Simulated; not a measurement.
Theory: DFT PBE, scalar-relativistic, plane waves, PAW. Settings: cutoff 420 eV, Γ-centred meshes spaced at most about 0.3 Å⁻¹, and about 0.25 Å⁻¹ or finer for metals (2π included), Gaussian smearing. No spin polarisation.

All energies are static (0 K, no zero-point motion).

Question: Order these relaxed structures of La₂Zr₃O by energy, lowest first, with the energy over the lowest of them.
A.

```cif
data_structure
_symmetry_space_group_name_H-M 'P-6m2'
_symmetry_Int_Tables_number 187
_cell_length_a 4.5160
_cell_length_b 4.5160
_cell_length_c 8.3422
_cell_angle_alpha 90.000
_cell_angle_beta 90.000
_cell_angle_gamma 120.000
_cell_volume 147.34
loop_
_atom_site_label
_atom_site_type_symbol
_atom_site_symmetry_multiplicity
_atom_site_Wyckoff_symbol
_atom_site_fract_x
_atom_site_fract_y
_atom_site_fract_z
_atom_site_occupancy
La1 La 2 i 0.66667 0.33333 0.24448 1
Zr1 Zr 1 b 0.00000 0.00000 0.50000 1
Zr2 Zr 1 c 0.33333 0.66667 0.00000 1
Zr3 Zr 1 d 0.33333 0.66667 0.50000 1
O1 O 1 a 0.00000 0.00000 0.00000 1
```

B.

```cif
data_structure
_symmetry_space_group_name_H-M 'P6/mmm'
_symmetry_Int_Tables_number 191
_cell_length_a 5.4465
_cell_length_b 5.4465
_cell_length_c 6.2691
_cell_angle_alpha 90.000
_cell_angle_beta 90.000
_cell_angle_gamma 120.000
_cell_volume 161.05
loop_
_atom_site_label
_atom_site_type_symbol
_atom_site_symmetry_multiplicity
_atom_site_Wyckoff_symbol
_atom_site_fract_x
_atom_site_fract_y
_atom_site_fract_z
_atom_site_occupancy
La1 La 2 c 0.33333 0.66667 0.00000 1
Zr1 Zr 3 g 0.50000 0.00000 0.50000 1
O1 O 1 a 0.00000 0.00000 0.00000 1
```

Answer: A (0 meV/atom), B (531 meV/atom). Forms: A P-6m2; B P6/mmm. Counting La or Zr atoms around O (for each partner element, those within 1.25 times its shortest distance or 1.15 times the sum of covalent radii, where it is the nearest in units of that sum or under 1.3): A has O 9; B has O 6. Both come from invented guesses. The lowest form computed isn't among them: it has space group R-3m (No. 166), 22.5 Å³/atom and lies 214 meV/atom below the best shown. Even the lowest of the cells shown lies +0.14 eV/atom against the elements.

Cells relaxed within their symmetry can be saddle points. Some structure types and database cells were kept out of the candidates from the start, so a known form may be missing.
